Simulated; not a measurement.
Start of a relaxation of OsBr₄:

```yaml
crystal:
  lattice:
    - [5.71513, 0.00000, 0.00000]
    - [0.00000, 5.71513, 0.00000]
    - [0.00000, 0.00000, 5.71513]
  atoms:
    - { symbol: Os, position: [0.00000, 0.00000, 0.00000] }
    - { symbol: Br, position: [0.24378, 0.75622, 0.75622] }
    - { symbol: Br, position: [0.75622, 0.24378, 0.75622] }
    - { symbol: Br, position: [0.75622, 0.75622, 0.24378] }
    - { symbol: Br, position: [0.24378, 0.24378, 0.24378] }
```

Computed with DFT PBE, scalar-relativistic, plane waves, PAW. Cutoff 420 eV, Gaussian smearing, Γ-centred meshes. Cell and atoms relax first on a coarse mesh, the cell is then made exact in the group found at 0.06 to 0.08 Å, and last on a converged mesh; the steps can't lower the symmetry of their start. Collinear spin, starting moments Os 1.0 μB; the moments died out early, so the last step has no spin.

A guess keeps its type if space group and coordination stay and the shape of the cell changes little (axis ratios within about 15 %, angles within 6°); the volume may change.

**Question.** Does this structure survive the relaxation?

**Answer.** It keeps its type. The symmetry stays P-43m (No. 215). The volume per atom grows by 45.1 %, from 37.3 to 54.2 Å³. The shortest distance goes from 2.41 Å (Os–Br) to 2.34 Å (Os–Br). Counting neighbours within 15 % of an atom's shortest distance, the start has Br 1, Os 4 and the end Br 1, Os 4.

The zero of energy is the elements' standard structures at the same level; no fitted shifts are applied. The references include crystalline Br.

**Question.** At what energy does it end?

**Answer.** +0.090 eV/atom. It can't be a ground state, since the elements alone are lower.

The last run used a 4×4×4 mesh for its 5-atom cell and Gaussian smearing of 0.02 eV. Weakly bound directions are ill-defined at this level, which has no dispersion term. These runs have no spin–orbit coupling, which can matter for Os. The reference form of Br is held partly by dispersion forces, which this level lacks. Symmetry constrained the relaxation, so the result can be a saddle point. Another cell of the same search, in Cmmm, lies 215 meV/atom lower, so this cell isn't the stable form at this level.

Cost: 4 of the runs behind this (PBE cell relaxation; inputs of 5 atoms) took 13 s to 15 min of wall time each, on one thread of Arm Neoverse V2. Launch command: `dft run input.yaml --threads 1 --pin off --max-ram 2560MiB --backend cpu --events-out ev --progress --plain --runs-dir out`. The hosts were shared, and the program was a development build.
